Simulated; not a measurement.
## Polymorphs of NbHg3Sb4

All numbers below come from an electronic-structure code, DFT PBE, scalar-relativistic, plane waves, PAW. All cells share a 420 eV cutoff and Γ-centred k meshes spaced at most about 0.3 Å⁻¹ (about 0.25 or finer for metals, 2π included). Spin is collinear in cells that carry moments; the others ran without spin or lost their moments.

The zero of energy is the elements' standard structures at the same level; no fitted shifts are applied. The references include crystalline Hg.

Temperature and zero-point effects are left out. The comparison covers the computed candidates alone. The k mesh leaves some 4 meV/atom of noise in the energy of each metallic cell. Spin–orbit coupling, which can matter for Hg and Sb, is left out. Another magnetic order may lie lower.

Invented guesses were relaxed alike, and ends that match in structure, energy and magnetic state were merged. ΔE counts from the first row. Coordination counts Sb atoms around Hg and Nb (those within 1.25 times the shortest such distance or 1.15 times the sum of covalent radii; a plus sign parts nearer from farther groups; the shortest distance is added where it is long for a bond; a slash parts the counts of unlike sites).

| # | reached from | type and space group | atoms | Å³/atom | coordination | ΔE (meV/atom) | gap on mesh (eV) | moments |
| --- | --- | --- | --- | --- | --- | --- | --- | --- |
| 1 | random cell | P4/mmm (No. 123) | 8 | 30.3 | Nb 8, Hg 4 from 3.6 Å/8 from 3.5 Å | 0 | 0.00 | none |
| 2 | Na3BiO4 type (Cmmm) | Cmmm (No. 65) | 8 | 27.1 | Nb 6, Hg 2+4/6 | 4 | 0.00 | none |
| 3 | Ca4Cd3Au type (P4/mmm) | P4/mmm (No. 123) | 8 | 24.6 | Nb 8, Hg 8 from 3.2 Å/8 from 3.3 Å | 7 | 0.00 | none |
| 4 | random cell | P-43m (No. 215) | 8 | 34.6 | Nb 4, Hg 4 | 70 | 0.00 | none |
| 5 | random cell | P6/mmm (No. 191) | 8 | 25.7 | Nb 8, Hg 4 | 121 | 0.00 | parallel, 1.0 μB |

The first two are tied within the noise. The first: Space group P4/mmm (No. 123), tetragonal, a = 8.290 Å, c = 3.532 Å. Nb has 8 Sb at 2.87 Å, 2 Nb at 3.53 Å and 4 Hg at 4.14 Å; around Hg on a site of symmetry mmm lie 8 Sb at 3.49 Å, 2 Hg at 3.53 Å, 2 Nb at 4.14 Å and 4 Hg at 4.51 Å; Hg on a site of symmetry 4/mmm is surrounded by 2 Hg at 3.53 Å, 4 Sb at 3.60 Å and 8 Hg at 4.51 Å; Sb is surrounded by 2 Nb at 2.87 Å, 2 Sb at 3.20 Å, 5 Hg at 3.49–3.60 Å and 2 Sb at 3.53 Å. Its energy over the elements is +0.11 eV/atom. A positive value: parting into the elements would lower its energy. An observed structure of this formula, if there is one, may be missing.

```
Nb Hg Sb
1.0
     8.28973    0.00000    0.00000
     0.00000    8.28973    0.00000
     0.00000    0.00000    3.53237
Nb Hg Sb
1 3 4
Direct
  0.00000 0.00000 0.00000
  0.00000 0.50000 0.00000
  0.50000 0.00000 0.00000
  0.50000 0.50000 0.50000
  0.80694 0.80694 0.50000
  0.19306 0.19306 0.50000
  0.19306 0.80694 0.50000
  0.80694 0.19306 0.50000
```

The second: Space group Cmmm (No. 65), orthorhombic, a = 11.682 Å, b = 11.999 Å, c = 3.097 Å. Nb has 6 Sb at 2.88–2.89 Å and 2 Nb at 3.10 Å; Hg on a site of symmetry 2/m has 2 Sb at 3.04 Å, 2 Hg at 3.10 Å and 4 Sb at 3.31 Å; Hg on a site of symmetry mmm is surrounded by 2 Hg at 3.10 Å, 2 Sb at 3.10 Å and 4 Sb at 3.75 Å; around Sb on a site of symmetry 2mm lie 2 Nb at 2.88 Å, 2 Hg at 3.04 Å and 2 Sb at 3.10 Å; 1 more site not described. Counting Sb atoms around Hg and Nb, the first has Nb 8, Hg 4 from 3.6 Å/8 from 3.5 Å and the second has Nb 6, Hg 2+4/6. Cells relaxed within their symmetry can be saddle points.
